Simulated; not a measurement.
Phases of CdTe at 4 GPa

Structure types of CdTe are relaxed in primitive cells with their symmetry kept at 4 GPa, on PAW files; LAPW relaxes the small cells further and takes the PAW cell for the others (marked *). The enthalpy is E + pV at zero temperature, without zero-point motion. Only the types listed were tried, and differences under about 5 meV/atom are mesh noise. The real phase may be another.

Computed with an electronic-structure code; functional PBE, scalar-relativistic. Settings: Fermi–Dirac smearing of 0.05 eV, no spin polarisation. Methods: LAPW: all electrons, basis error target 0.5 meV/atom; PAW: frozen-core files, cutoff 420 eV.

k meshes: rocksalt 12×12×12, CsCl 12×12×12, zincblende 11×11×11, wurtzite 9×9×5, NiAs 9×9×5.

Spin–orbit coupling is left out, which matters for the heavy atoms.

```json
{"start type": "rocksalt", "ends as": "rocksalt, Fm-3m", "a, b, c (Å)": "5.979, 5.979, 5.979", "V (Å³/atom)": "26.71", "H − H(lowest), LAPW (meV/atom)": "7.8"}
{"start type": "CsCl", "ends as": "CsCl, Pm-3m", "a, b, c (Å)": "3.692, 3.692, 3.692", "V (Å³/atom)": "25.16", "H − H(lowest), LAPW (meV/atom)": "?"}
{"start type": "zincblende", "ends as": "zincblende, F-43m", "a, b, c (Å)": "6.420, 6.420, 6.420", "V (Å³/atom)": "33.08", "H − H(lowest), LAPW (meV/atom)": "0.0"}
{"start type": "wurtzite*", "ends as": "wurtzite, P6_3mc", "a, b, c (Å)": "4.530, 4.530, 7.448", "V (Å³/atom)": "33.09", "H − H(lowest), LAPW (meV/atom)": "4.3"}
{"start type": "NiAs*", "ends as": "NiAs, P6_3/mmc", "a, b, c (Å)": "4.217, 4.217, 7.017", "V (Å³/atom)": "27.02", "H − H(lowest), LAPW (meV/atom)": "?"}
```

Fill in "H − H(lowest), LAPW (meV/atom)" for the row "NiAs*".

38.0.

Fill in "H − H(lowest), LAPW (meV/atom)" for the row "CsCl".

327.5.

Run times: 10 timed runs behind this (inputs of 2 to 4 atoms) took 7.5 to 56 s of wall time each (median 25 s), on one thread of Intel Xeon 6975P-C (Granite Rapids). Launch command: `dft run input.yaml --threads 1 --pin off --max-ram 3584MiB --backend cpu --events-out ev --progress --plain --runs-dir out`. The hosts were shared with other jobs. The program was a development build.
